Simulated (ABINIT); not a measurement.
Runs of ABINIT 10.8.3 (patched build) on PrTe. Symmetry: Fm-3m, No. 225, cubic system. The conventional cell has a = 6.317 Å, b = 6.317 Å, c = 6.317 Å, α = 90.00°, β = 90.00°, γ = 90.00°. Pr (site symmetry m-3m) has 6 Te at 3.16 Å as nearest neighbours. Te (site symmetry m-3m) has 6 Pr at 3.16 Å as nearest neighbours. The cell comes from a database or a generator and needn't be the stable form of this composition.

```csv
level,U,occupation projector (dmatpuopt),gap on the mesh (eV),pressure (GPa),moment (μB)
PBE+U,Pr f U = 4 eV,-,none,5.3,2.72
PBEsol+U,Pr f U = 6 eV,-,none,-0.2,(b)
PBEsol+U,"Pr f U = 7 eV, J = 0.7 eV",1,none,(a),2.90
PBEsol+U,Pr f U = 7 eV,-,none,5.9,2.90
```

Alike in all rows: task single point; potentials or basis unnamed-code PAW PBE default generated set, frozen core; spin collinear, ferromagnetic start; cell as given; k mesh 5 × 5 × 5; cutoff (eV) 419; smearing gaussian 0.05 eV.

**Question.** Fill in the values left out.

**Answer.** (a) 5.6; (b) 2.35.

Caveats: the magnetic or orbital state may not be the lowest; spin-orbit coupling is left out, which moves the levels of the heavy elements; the PAW data sets were made with another functional, which shifts forces and pressure a little (some runs).

A k mesh can miss the band edges, and the runs leave out spin-orbit coupling on Pr, Te.

A gap of «none» marks a metal or a gap under the smearing width.

Wall time of the runs with 2 atoms in the input: PBE+U single point, 84 s; PBEsol+U single point (3 runs), 3.2 to 3.8 min each. They ran on one thread of Arm Neoverse V2. Launch command: `abinit run.abi > log 2>&1`. The times give a sense of scale, and aren't a controlled comparison. The hosts were shared with other jobs, which can slow a run.
